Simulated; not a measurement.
Computed with DFT PBE, scalar-relativistic, plane waves, PAW. All cells share a 420 eV cutoff and Γ-centred k meshes spaced at most about 0.3 Å⁻¹ (about 0.25 or finer for metals, 2π included). Spin is collinear.

Temperature and zero-point effects are left out.

Two forms of Co₅Ru were relaxed alike.

A. (parallel moments up to 1.5 μB)

Space group P-62m (No. 189). a = 4.384 Å, b = 4.384 Å, c = 4.092 Å, α = 90.00°, β = 90.00°, γ = 120.00°
```json
{"atom": "Co", "site": "2c", "symmetry": "-6..", "x": "0.6667", "y": "0.3333", "z": "0.0000"}
{"atom": "Co", "site": "3g", "symmetry": "m2m", "x": "0.0000", "y": "0.3417", "z": "0.5000"}
{"atom": "Ru", "site": "1a", "symmetry": "-62m", "x": "0.0000", "y": "0.0000", "z": "0.0000"}
```

B. (parallel moments up to 1.7 μB)

Space group P-3m1 (No. 164). a = 2.550 Å, b = 2.550 Å, c = 12.277 Å, α = 90.00°, β = 90.00°, γ = 120.00°
```tsv
atom	site	symmetry	x	y	z
Co	2d	3m.	0.3333	0.6667	0.8257
Co	2d	3m.	0.6667	0.3333	0.6634
Co	1b	-3m.	0.0000	0.0000	0.5000
Ru	1a	-3m.	0.0000	0.0000	0.0000
```

Question: Which is lower in energy, and by how much?

Answer: A is lower, by 15 meV/atom. A has Co and Ru ordered on hcp sites, space group P-62m (No. 189), 11.4 Å³/atom and no gap on its mesh; B has Co and Ru ordered on fcc sites, space group P-3m1 (No. 164), 11.5 Å³/atom and no gap. Counting all near atoms (those within 1.25 times the shortest distance at each site), A and B both have Co 12, Ru 12. Even the lower one lies +0.10 eV/atom against the reference forms of the elements (uncorrected), so neither is stable at this level. Both come from invented guesses.

The k mesh leaves some 4 meV/atom of noise in the energy of each metallic cell. Another magnetic order may lie lower. Cells relaxed within their symmetry can be saddle points.
